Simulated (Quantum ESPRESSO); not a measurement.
Set up this calculation in Quantum ESPRESSO 7.5, as an ASE script.

| Quantity | Value |
| --- | --- |
| Task | single point |
| Functional | PW91 |
| Potentials or basis | PseudoDojo 0.4 SR PBE stringent |
| Cutoff | 1442 eV |
| Density cutoff | 5769 eV |
| k mesh | 7 × 7 × 5 |
| Occupations | methfessel-paxton, width 0.025 eV |
| Spin | no spin polarisation |
| Mixing beta | 0.05 |
| Most SCF iterations | 120 |
| SCF threshold | 1.4e-09 Ry |

The structure of BeAl5N lies in POSCAR:

```
BeAl5N
1.0
    3.8437629800      0.0000000000      0.0000000000
    0.0000000000      3.8437629800      0.0000000000
    0.0000000000      0.0000000000      6.1753992800
Be Al N
1 5 1
Direct
    0.0000000000      0.0000000000      0.5000000000
    0.5000000000      0.5000000000      0.0000000000
    0.0000000000      0.5000000000      0.6929969800
    0.5000000000      0.0000000000      0.3070030200
    0.0000000000      0.5000000000      0.3070030200
    0.5000000000      0.0000000000      0.6929969800
    0.0000000000      0.0000000000      0.0000000000
```

The cell was built by a generator and needn't be a form met in nature.

One way to write it, as run:

run.py

```python
import numpy as np
from ase.calculators.espresso import Espresso, EspressoProfile
from ase.io import read

atoms = read('POSCAR')

input_data = {
    'control': {'calculation': 'scf', 'prefix': 'pwscf', 'outdir': './tmp', 'tprnfor': True, 'tstress': True, 'disk_io': 'nowf'},
    'system': {'ecutwfc': 106.0, 'nbnd': 19, 'input_dft': 'pw91', 'occupations': 'smearing', 'smearing': 'mp', 'degauss': 0.00183747},
    'electrons': {'conv_thr': 1.4e-09, 'electron_maxstep': 120, 'mixing_beta': 0.05},
}
pseudopotentials = {'N': 'N.upf', 'Al': 'Al.upf', 'Be': 'Be.upf'}
profile = EspressoProfile(command='pw.x', pseudo_dir='pseudo')
dft = Espresso(profile=profile, input_data=input_data, pseudopotentials=pseudopotentials, kpts=(7, 7, 5), koffset=(0, 0, 0))
atoms.calc = dft

print(f'energy {atoms.get_potential_energy():.8f} eV')
print('forces (eV/A)')
print(np.round(atoms.get_forces(), 6))
print('stress (eV/A^3, Voigt)')
print(np.round(atoms.get_stress(), 8))
print(f'Fermi level {dft.get_fermi_level():.4f} eV')
```

Potentials or basis: PseudoDojo 0.4 SR PBE stringent.

Launch:

```bash
$ OMP_NUM_THREADS=1 python run.py
```

Results of the run:

- Pressure: 14.0 GPa
- Largest force: 2.473 eV/Å
- Band gap on the k mesh: none (metal or under the smearing width)

Caveat: the potentials were made for another functional, which shifts forces and pressure.

Run time: 88 s on 1 thread of AMD EPYC 9R45 (Zen 5), with other jobs on the host, peak memory 0.23 GiB.
